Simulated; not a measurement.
An input:

```yaml
crystal:
  lattice:
    - [-1.6450729707, 1.6450729707, 1.6450729707]
    - [1.6450729707, -1.6450729707, 1.6450729707]
    - [1.6450729707, 1.6450729707, -1.6450729707]
  atoms:
    - { symbol: Ta, position: [0.0, 0.0, 0.0] }
hamiltonian:
  xc: revpbe
  pseudopotentials:
    kind: paw
    paw:
      Ta: "pseudopotentials/Ta.paw"
basis:
  ecutwfc: 420
  fft_grid_basis: typed
kpoints:
  mp_grid: { grid: [22, 22, 22], shift: [0, 0, 0] }
magnetization:
  spin_polarized: false
scf:
  occupations: { method: fermi_dirac, width: 0.1 }
output:
  stress: true
```

Output

```
Engine: dft, x86_64-unknown-linux-gnu
Pseudopotentials: kind: paw
Pseudopotential: Ta, paw, valence charge 13, recommended cutoff 420 eV (normal) 
Functional definition: revPBE
  parameter kappa = 1.245
  parameter beta = 0.06672455060314922
  exchange = pbe_x(kappa = kappa, mu = beta*pi^2/3)
  correlation = pbe_c(beta = beta)
Crystal: 1 atoms, lattice volume = 17.808 Å³
Basis set: ecut = 420 eV, 369 PW (Γ)
Bands: 11, of which v1, the nominal top of the filled ones, is band 7 counted from 1 (6 counted from 0)
Symmetry: 48 space group operations
Space group: Im-3m (ITA 229), of the structure as read, at distance tolerance 2.6e-5 Å
k-points: 328 of 10648
Non-local potential: Ta, projectors of the file, l = 0: 3, l = 1: 2, l = 2: 2, l = 3: 1
PAW form: soft (Blöchl's): semilocal exchange-correlation on the pseudo side does not see the compensation charge
PAW frozen core: Ta, regenerated for the run's functional, and the local potential with it (the file was generated under x = pbe(κ = 0.804, μ = 0.2195149727645171), c = pbe(β = 0.06672455060314922))
PAW one-centre angular grid: Ta, 590 points (default); XC on 64 Gauss nodes
Initial density: superposition of atomic densities (neutral atoms: chi_scale 0, normalization atom), corrected by the library's trained network
Initial wavefunctions: pseudopotential atomic-orbital guess
Functional: x = revpbe(κ = 1.245, μ = 0.2195149727645171), c = pbe(β = 0.06672455060314922)
SCF iter   1: F=—  HF=-9941.188751 eV  |F-HF|=—  |Δ(HF+E_count)|=         —  Δρ=2.53e-3  dr2=3.36e-4  ethr=1.77e-3  ⟨swp⟩=5.1  Hψ=20259  notcnv=0
SCF iter   2: F=—  HF=-9941.188719 eV  |F-HF|=—  |Δ(HF+E_count)|=   3.22e-5  Δρ=1.27e-3  dr2=9.10e-5  ethr=2.59e-6  ⟨swp⟩=2.5  Hψ=8092  notcnv=0
SCF iter   3: F=—  HF=-9941.188825 eV  |F-HF|=—  |Δ(HF+E_count)|=   1.06e-4  Δρ=1.57e-4  dr2=1.09e-6  ethr=7.00e-7  ⟨swp⟩=2.0  Hψ=5727  notcnv=0
SCF iter   4: F=—  HF=-9941.188825 eV  |F-HF|=—  |Δ(HF+E_count)|=   4.08e-8  Δρ=5.04e-5  dr2=1.13e-7  ethr=8.35e-9  ⟨swp⟩=1.8  Hψ=4048  notcnv=0
iter 5 did not close the SCF: its close was put off for the readings that it lacked (scf_convergence_deferred on its scf_iter line)
SCF iter   5: F=-9941.188825 eV  HF=-9941.188825 eV  |F-HF|=5.29e-9  |Δ(HF+E_count)|=   2.76e-8  Δρ=1.32e-5  dr2=9.53e-9  ethr=8.68e-10  ⟨swp⟩=2.2  Hψ=5065  notcnv=0
SCF iter   6: F=-9941.188825 eV  HF=-9941.188825 eV  |F-HF|=9.46e-11  |Δ(HF+E_count)|=   4.08e-9  Δρ=1.81e-6  dr2=1.91e-10  ethr=7.33e-11  ⟨swp⟩=1.9  Hψ=11042  notcnv=0
SCF 1 converged in 6 iterations: F = -9941.188825 eV  dr2 = 1.91e-10
SCF converged after 6 iterations
Free energy (F): -9941.188825 eV
Harris-Foulkes:  -9941.188825 eV  (|F-HF|=9.46e-11)
Internal energy: -9941.145545 eV  (E = F + TS)
E sigma→0 (E₀):  -9941.167185 eV
Entropy (-TS):   -0.043280 eV (-43.280 meV/atom)
Fermi energy:    18.959506 eV
--- Per-component energies (eV) ---
  E_band       = -99.316707
  E_kinetic    = 366.784480
  E_local      = -540.379871  (includes V_loc(G=0)·N_el)
  E_nonlocal   = 14.391903
  E_hartree    = 188.383771
  E_xc         = -218.956231
  E_vxc        = -204.332313  (∫ρ·V_xc dr)
  E_paw        = -8405.480014  (= ΣΔE_a)
  E_vpaw       = -112.548435  (= ΣTr[D̂ρ^β])
  E_aug_tail   = 0.000152  (compensation charges beyond the density's cutoff)
  E_ewald      = -1345.870463
  E_core_change = -0.019271  (= ΣΔE_core)
  E_smearing   = -0.043280  (= −TS)
  E_closure    = 0.000000  (closes the sum)
  Σ components = -9941.188825   (vs F -9941.188825, Δ=0.00e0)
--- Stress (GPa, compression-positive) ---
        8.207731      -0.000000       0.000000
       -0.000000       8.207731      -0.000000
        0.000000       0.000000       8.207731
  P = ⅓ Tr σ = 8.2077 GPa (82.077 kbar)
```

Time and hardware: the revPBE equation of state behind this took 5.5 s of wall time on 2 threads (processor not recorded). The program was a development build.
